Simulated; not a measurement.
Level of theory: DFT PBE, scalar-relativistic, plane waves, PAW. Settings: cutoff 420 eV, Γ-centred meshes spaced at most about 0.3 Å⁻¹, and about 0.25 Å⁻¹ or finer for metals (2π included), Gaussian smearing. No spin polarisation.

All energies are static (0 K, no zero-point motion).

Two relaxed structures of Ta₄Al:

A.

```
CELL_PARAMETERS angstrom
0.00000 2.29213 11.38974
1.70459 0.00000 11.38974
1.70459 2.29213 0.00000
ATOMIC_POSITIONS crystal
Ta 0.19873 0.19873 0.80127
Ta 0.59733 0.59733 0.40267
Ta 0.80127 0.80127 0.19873
Ta 0.40267 0.40267 0.59733
Al 0.00000 0.00000 0.00000
```

B.

```
CELL_PARAMETERS angstrom
-3.19158 3.19158 2.20491
3.19158 -3.19158 2.20491
3.19158 3.19158 -2.20491
ATOMIC_POSITIONS crystal
Ta 0.60821 0.20441 0.81261
Ta 0.79559 0.60821 0.40380
Ta 0.39179 0.79559 0.18738
Ta 0.20441 0.39179 0.59620
Al 0.00000 0.00000 0.00000
```

Question: Which would you expect to be lower, and how large is the difference?

Answer: A is lower, by 84 meV/atom. A has Ta and Al ordered on bcc sites, space group Fmmm (No. 69), 17.8 Å³/atom and no gap on its mesh; B has Ta and Al ordered on fcc sites, space group I4/m (No. 87), 18.0 Å³/atom and no gap. Counting all near atoms (those within 1.25 times the shortest distance at each site; a plus sign parts nearer from farther groups), A has Ta 8+6, Al 8+6 and B has Ta 12, Al 12. In A, around Ta on its first site lie 8 Ta at 2.86–2.89 Å and 6 Ta at 3.25–3.41 Å; Ta on its second site has 2 Al at 2.80 Å, 6 Ta at 2.86–2.87 Å, 2 Al at 3.19 Å and 4 Ta at 3.25–3.41 Å; Al is surrounded by 4 Ta at 2.80 Å, 4 Al at 2.86 Å, 4 Ta at 3.19 Å and 2 Al at 3.41 Å. In B, around Ta lie 3 Al at 2.82–2.98 Å and 9 Ta at 2.84–3.04 Å; Al is surrounded by 12 Ta at 2.82–2.98 Å. Both come from invented guesses. The lowest form computed isn't among them: it has Ta and Al ordered on bcc sites, space group I4/mmm (No. 139), 17.7 Å³/atom and lies 35 meV/atom below the best shown.

These runs have no spin–orbit coupling, which can matter for Ta. Cells relaxed within their symmetry can be saddle points. Some candidate types were left out of the draw beforehand, so a known form may be missing.
